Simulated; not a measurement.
The elements of this relaxed trial crystal are hidden behind letters.

```
lattice vectors (Å)
   1.9211    1.1091    7.8981
  -1.9211    1.1091    7.8981
   0.0000   -2.2183    7.8981
fractional positions
X 0.0000 0.0000 0.0000
Z 0.6015 0.6015 0.6015
Z 0.1993 0.1993 0.1993
Z 0.3985 0.3985 0.3985
Z 0.8007 0.8007 0.8007
```

Theory: DFT PBE, scalar-relativistic, plane waves, PAW. Cutoff 420 eV, Γ-centred 12×12×12 mesh (5-atom cell), Gaussian smearing of 0.10 eV, no spin polarisation.

- Space group: R-3m (No. 166)
- Conventional cell: a = 3.842 Å, c = 23.694 Å
- Volume per atom: 20.20 Å³
- Density: 6.12 g/cm³
- Energy over the elements: +0.12 eV/atom
- Gap on the 12×12×12 mesh of the 5-atom cell: 0 eV (a metal)

Energies are uncorrected and count from the elements' standard states at the same level.

Question: X is a p-block element of period 4 and Z is a p-block element of period 4. Which elements are they?

Answer: X = Ge, Z = As, so the formula is GeAs4. Density times volume gives a mean mass of 6.12 × 20.20/1.6605 = 74.4 u per atom, and this set has 74.5 u. Among the elements that the hints allow, noble gases aside, only these give it. Ge has 6 As at 2.70 Å; around As on its first site lie 3 Ge at 2.70 Å and 3 As at 2.75 Å; around As on its second site lie 6 As at 2.71–2.75 Å.

A structure relaxed within its symmetry needn't be a true minimum. Another cell of the same search, in P-3m1, lies 120 meV/atom lower, so this cell isn't the stable form at this level.

Cost: 3 of the runs behind this (PBE cell relaxation; inputs of 5 to 10 atoms) took 46 s to 4.4 min of wall time each, on one thread of Intel Xeon Platinum 8488C (Sapphire Rapids). Launch command: `dft run input.yaml --threads 1 --pin off --max-ram 2560MiB --backend cpu --events-out ev --progress --plain --runs-dir out`. The hosts were shared, and the program was a development build.
